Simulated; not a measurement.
## HgSeBr, relaxation

The command:

```bash
dft run input.yaml --threads 2 --pin off --max-ram 3584MiB --backend cpu --events-out ev --progress --plain --runs-dir out
```

input.yaml:

```yaml
crystal:
  lattice:
    - [6.414664, 0.0, 0.0]
    - [0.0, 4.396568, 0.0]
    - [-0.208399, 0.0, 8.976051]
  atoms:
    - { symbol: Hg, position: [0.049, 0.25, 0.202] }
    - { symbol: Hg, position: [0.951, 0.75, 0.798] }
    - { symbol: Br, position: [0.737, 0.25, 0.027] }
    - { symbol: Br, position: [0.263, 0.75, 0.973] }
    - { symbol: Se, position: [0.351, 0.25, 0.364] }
    - { symbol: Se, position: [0.649, 0.75, 0.636] }
  symmetry: { tolerance: 0.0003 }
kpoints:
  mp_grid: { grid: [5, 6, 3], shift: [0, 0, 0] }
magnetization:
  spin_polarized: false
scf:
  occupations: { method: fermi_dirac }
  lower_state_search: "off"
hamiltonian:
  pseudopotentials: { kind: paw }
  xc: r2scan
basis:
  ecutwfc: 500
  fft_grid_basis: typed
relax:
  max_steps: 60
  cell: { p_target: 0.0 }
output:
  forces: true
  stress: true
  eigenvalues: true
  bader: true
  populations: true
  elf: true
  write_potential: true
  volumetric_format: npy
  dos:
    e_range: [-12, 8]
    de: 0.05
    projected: { site_lists: { Br: [Br], Hg: [Hg], Se: [Se] } }
  write_density: true
checkpoint:
  read: saved_state
```

Origin of the cell: a known structure type with other elements, at an estimated volume, so it need not be a known compound.

The smearing width isn't typed, so it takes its default of 0.1 eV.

The saved state is a converged single point of the same cell.

Output (shortened):

```
SCF iter   1: F=-44196.891828 eV  HF=-44196.881532 eV  Δρ=7.89e-4  dr2=2.01e-3  dr2_τ=2.43e-4
SCF iter   2: F=-44196.892455 eV  HF=-44196.892926 eV  Δρ=5.59e-4  dr2=9.19e-4  dr2_τ=3.47e-5
SCF iter   3: F=-44196.892768 eV  HF=-44196.892763 eV  Δρ=8.38e-5  dr2=3.43e-5  dr2_τ=3.02e-6
SCF iter   4: F=-44196.892941 eV  HF=-44196.892940 eV  Δρ=3.50e-5  dr2=5.07e-6  dr2_τ=4.54e-7
SCF iter   5: F=-44196.892942 eV  HF=-44196.892942 eV  Δρ=1.25e-5  dr2=5.21e-7  dr2_τ=2.71e-8
SCF iter   6: F=-44196.892943 eV  HF=-44196.892942 eV  Δρ=4.16e-6  dr2=6.96e-8  dr2_τ=2.60e-9
relax step   1: F+E_penalty+E_count = -44196.892943 eV  Δ(F+E_penalty+E_count) = +0.000e0 eV  max|allowed force component| = 4.350e-1 eV/Å  Δτ_max = 0.0000 Å  P = -0.864 GPa  Ω = 253.147 Å³ […]
relax step   2: F+E_penalty+E_count = -44197.177356 eV  Δ(F+E_penalty+E_count) = -2.844e-1 eV  max|allowed force component| = 4.205e-1 eV/Å  Δτ_max = 0.1947 Å  P = -0.780 GPa  Ω = 240.352 Å³ […]
relax step   3: F+E_penalty+E_count = -44197.490645 eV  Δ(F+E_penalty+E_count) = -3.133e-1 eV  max|allowed force component| = 4.965e-1 eV/Å  Δτ_max = 0.1947 Å  P = -0.697 GPa  Ω = 228.856 Å³ […]
relax step   4: F+E_penalty+E_count = -44197.735903 eV  Δ(F+E_penalty+E_count) = -2.453e-1 eV  max|allowed force component| = 4.174e-1 eV/Å  Δτ_max = 0.1947 Å  P = +0.274 GPa  Ω = 218.819 Å³ […]
relax step   5: F+E_penalty+E_count = -44197.920588 eV  Δ(F+E_penalty+E_count) = -1.847e-1 eV  max|allowed force component| = 3.939e-1 eV/Å  Δτ_max = 0.1996 Å  P = +0.965 GPa  Ω = 215.196 Å³ […]
relax step   6: F+E_penalty+E_count = -44198.145136 eV  Δ(F+E_penalty+E_count) = -2.245e-1 eV  max|allowed force component| = 3.445e-1 eV/Å  Δτ_max = 0.2000 Å  P = +0.322 GPa  Ω = 218.414 Å³ […]
relax step   7: F+E_penalty+E_count = -44198.425862 eV  Δ(F+E_penalty+E_count) = -2.807e-1 eV  max|allowed force component| = 3.491e-1 eV/Å  Δτ_max = 0.1681 Å  P = -0.233 GPa  Ω = 224.219 Å³ […]
relax step   8: F+E_penalty+E_count = -44198.748433 eV  Δ(F+E_penalty+E_count) = -3.226e-1 eV  max|allowed force component| = 2.191e-1 eV/Å  Δτ_max = 0.1448 Å  P = -0.319 GPa  Ω = 227.081 Å³ […]
relax step   9: F+E_penalty+E_count = -44199.024683 eV  Δ(F+E_penalty+E_count) = -2.762e-1 eV  max|allowed force component| = 2.031e-1 eV/Å  Δτ_max = 0.1245 Å  P = +0.014 GPa  Ω = 227.723 Å³ […]
relax step  10: F+E_penalty+E_count = -44199.086686 eV  Δ(F+E_penalty+E_count) = -6.200e-2 eV  max|allowed force component| = 4.725e-1 eV/Å  Δτ_max = 0.1456 Å  P = +0.919 GPa  Ω = 225.859 Å³ […]
relax step  11: F+E_penalty+E_count = -44198.866630 eV  Δ(F+E_penalty+E_count) = +2.201e-1 eV  max|allowed force component| = 1.349e0 eV/Å  Δτ_max = 0.1957 Å  P = -1.712 GPa  Ω = 232.956 Å³ […]
relax step  12: F+E_penalty+E_count = -44199.104934 eV  Δ(F+E_penalty+E_count) = -1.825e-2 eV  max|allowed force component| = 1.240e-1 eV/Å  Δτ_max = 0.0945 Å  P = -0.436 GPa  Ω = 230.866 Å³ […]
[… 2 lines left out …]
relax step  15: F+E_penalty+E_count = -44199.140125 eV  Δ(F+E_penalty+E_count) = -1.423e-2 eV  max|allowed force component| = 3.332e-2 eV/Å  Δτ_max = 0.0755 Å  P = +0.015 GPa  Ω = 227.617 Å³ […]
relax step  16: F+E_penalty+E_count = -44199.146311 eV  Δ(F+E_penalty+E_count) = -6.185e-3 eV  max|allowed force component| = 5.664e-2 eV/Å  Δτ_max = 0.0790 Å  P = -0.005 GPa  Ω = 228.053 Å³ […]
relax step  17: F+E_penalty+E_count = -44199.150789 eV  Δ(F+E_penalty+E_count) = -4.478e-3 eV  max|allowed force component| = 2.862e-2 eV/Å  Δτ_max = 0.0229 Å  P = +0.008 GPa  Ω = 225.192 Å³ […]
relax step  18: F+E_penalty+E_count = -44199.154304 eV  Δ(F+E_penalty+E_count) = -3.516e-3 eV  max|allowed force component| = 1.801e-2 eV/Å  Δτ_max = 0.0200 Å  P = -0.040 GPa  Ω = 221.214 Å³ […]
relax step  19: F+E_penalty+E_count = -44199.155467 eV  Δ(F+E_penalty+E_count) = -1.162e-3 eV  max|allowed force component| = 2.099e-2 eV/Å  Δτ_max = 0.0119 Å  P = -0.040 GPa  Ω = 218.605 Å³ […]
relax step  20: F+E_penalty+E_count = -44199.156099 eV  Δ(F+E_penalty+E_count) = -6.323e-4 eV  max|allowed force component| = 1.689e-2 eV/Å  Δτ_max = 0.0137 Å  P = -0.026 GPa  Ω = 217.062 Å³ […]
relax step  21: F+E_penalty+E_count = -44199.156447 eV  Δ(F+E_penalty+E_count) = -3.479e-4 eV  max|allowed force component| = 2.232e-2 eV/Å  Δτ_max = 0.0275 Å  P = -0.052 GPa  Ω = 216.236 Å³ […]
relax step  22: F+E_penalty+E_count = -44199.156333 eV  Δ(F+E_penalty+E_count) = +1.139e-4 eV  max|allowed force component| = 3.039e-2 eV/Å  Δτ_max = 0.0310 Å  P = +0.022 GPa  Ω = 213.679 Å³ […]
relax step  23: F+E_penalty+E_count = -44199.156779 eV  Δ(F+E_penalty+E_count) = -3.319e-4 eV  max|allowed force component| = 2.054e-2 eV/Å  Δτ_max = 0.0114 Å  P = +0.035 GPa  Ω = 215.259 Å³ […]
relax step  24: F+E_penalty+E_count = -44199.156873 eV  Δ(F+E_penalty+E_count) = -9.412e-5 eV  max|allowed force component| = 2.396e-2 eV/Å  Δτ_max = 0.0183 Å  P = -0.000 GPa  Ω = 213.611 Å³ […]
relax step  25: F+E_penalty+E_count = -44199.156907 eV  Δ(F+E_penalty+E_count) = -1.289e-4 eV  max|allowed force component| = 4.617e-3 eV/Å  Δτ_max = 0.0061 Å  P = -0.009 GPa  Ω = 214.919 Å³ […]
relax step  26: F+E_penalty+E_count = -44199.158139 eV  Δ(F+E_penalty+E_count) = -1.232e-3 eV  max|allowed force component| = 4.653e-3 eV/Å  Δτ_max = 0.0000 Å  P = -0.007 GPa  Ω = 214.919 Å³  stress off target by 1.96e-2 GPa […]
SCF 26 converged in 8 iterations: F = -44199.158139 eV  dr2 = 1.29e-11
basis re-selected at this cell: Δ(F+E_penalty+E_count) = -1.232e-3 eV, ΔP = +0.002 GPa vs the last step (what re-selecting the basis moved, of the pressure what is left beyond the Pulay corre […]
SCF converged after 8 iterations
Free energy (F): -44199.158139 eV
Harris-Foulkes:  -44199.158139 eV  (|F-HF|=3.64e-11)
Internal energy: -44199.112042 eV  (E = F + TS)
E sigma→0 (E₀):  -44199.135091 eV
Entropy (-TS):   -0.046097 eV (-7.683 meV/atom)
Fermi energy:    4.730431 eV
--- Per-component energies (eV) ---
  E_band       = -2156.532017
  E_kinetic    = 1706.902427
  E_local      = -14871.647876  (includes V_loc(G=0)·N_el)
  E_nonlocal   = -899.028171
  E_hartree    = 6695.532597
  E_xc         = -1109.689169
  E_vxc        = -1014.476274  (∫ρ·V_xc dr)
  E_paw        = -28335.380664  (= ΣΔE_a)
  E_vpaw       = -531.899527  (= ΣTr[D̂ρ^β])
  E_aug_tail   = 0.000346  (compensation charges beyond the density's cutoff)
  E_vtau       = 62.551726  (kinetic-family band-sum trace: ∫τ·v_τ [+ j·A + Jᵃ·Aᵃ] dr)
  E_ewald      = -7381.657749
  E_core_change = -4.143783  (= ΣΔE_core)
  E_smearing   = -0.046097  (= −TS)
  Σ components = -44199.158139   (vs F -44199.158139, Δ=0.00e0)
--- Forces (eV/Å), atoms counted from 1 ---
  atom   1  Hg     0.001150     0.000000    -0.000324
  atom   2  Hg    -0.001150    -0.000000     0.000324
  atom   3  Br    -0.000240     0.000000    -0.000316
  atom   4  Br     0.000240    -0.000000     0.000316
  atom   5  Se    -0.004300    -0.000000     0.004653
  atom   6  Se     0.004300     0.000000    -0.004653
  max |Σ_I F_I| component: 8.67e-19 eV/Å
--- Stress (GPa, compression-positive) ---
       -0.016710       0.000000      -0.003498
        0.000000       0.010285       0.000000
       -0.003498       0.000000      -0.015309
  P = ⅓ Tr σ = -0.0072 GPa (-0.072 kbar)
--- Relaxed structure (25 steps of the walk, 22 accepted, 1 SCFs on fresh bases) ---
  F+E_penalty+E_count = -44199.158139 eV   max|allowed force component| = 4.653e-3 eV/Å   (the final SCF, on the basis selected at the relaxed cell)
  cell:  # Å, volume = 214.9190 Å³
    - [5.282619, -1.454e-16, -0.654966]
    - [-9.967e-17, 5.300989, -1.291e-16]
    - [-1.088116, -2.589e-16, 7.809737]
  atoms:
    - { symbol: Hg, position: [0.151936, 0.25, 0.214955] }
    - { symbol: Hg, position: [0.848064, 0.750000, 0.785045] }
    - { symbol: Br, position: [0.735268, 0.25, -0.020444] }
    - { symbol: Br, position: [0.264732, 0.75, 1.020444] }
    - { symbol: Se, position: [0.532960, 0.25, 0.467824] }
    - { symbol: Se, position: [0.467040, 0.750000, 0.532176] }
--- Löwdin populations: 6 sites ---
  site symbol       q [e]
     0     Hg     18.9933
     1     Hg     18.9933
     2     Br      7.4993
     3     Br      7.4993
     4     Se     16.3339
     5     Se     16.3339
  spilling = 0.004036 (of n_electrons = 86.000000)
--- Bader charges: 6 sites ---
  site symbol  charge [e]  shift [e]
     0     Hg      0.5626     0.0045
     1     Hg      0.5626     0.0045
     2     Br     -0.3957     0.0021
     3     Br     -0.3957     0.0021
     4     Se     -0.1669     0.0024
     5     Se     -0.1669     0.0024
  estimated error of the sums over rays = 2.5e-4 e
```

The starting structure.

Space group P2_1/m (No. 11); the run's cell has a = 6.415 Å, b = 4.397 Å, c = 8.978 Å, α = 90.00°, β = 91.33°, γ = 90.00°. Shortest distances: Hg–Se 2.40 Å, Br–Hg 2.52 Å.

After:

Space group P2_1/m (No. 11); the run's cell has a = 5.323 Å, b = 5.301 Å, c = 7.885 Å, α = 90.00°, β = 105.00°, γ = 90.00°. Shortest distances: Hg–Se 2.45 Å, Br–Hg 2.50 Å, Se–Se 2.74 Å.

- Free energy lowered by: 377.5 meV/atom
- Volume change: -15.10 %
- Final pressure: -0.01 GPa
- Relaxation steps listed: 26
- Formation energy (elements under the same functional, gases as molecules, uncorrected): -0.254 eV/atom

Caveats: no spin-orbit coupling, though heavy elements are present; the relaxation held the start's symmetry, so the end may be a saddle point.

It ran for 14 min on 2 threads of Arm Neoverse V2, with other jobs on the host, peak memory 1.4 GiB, from a saved density.
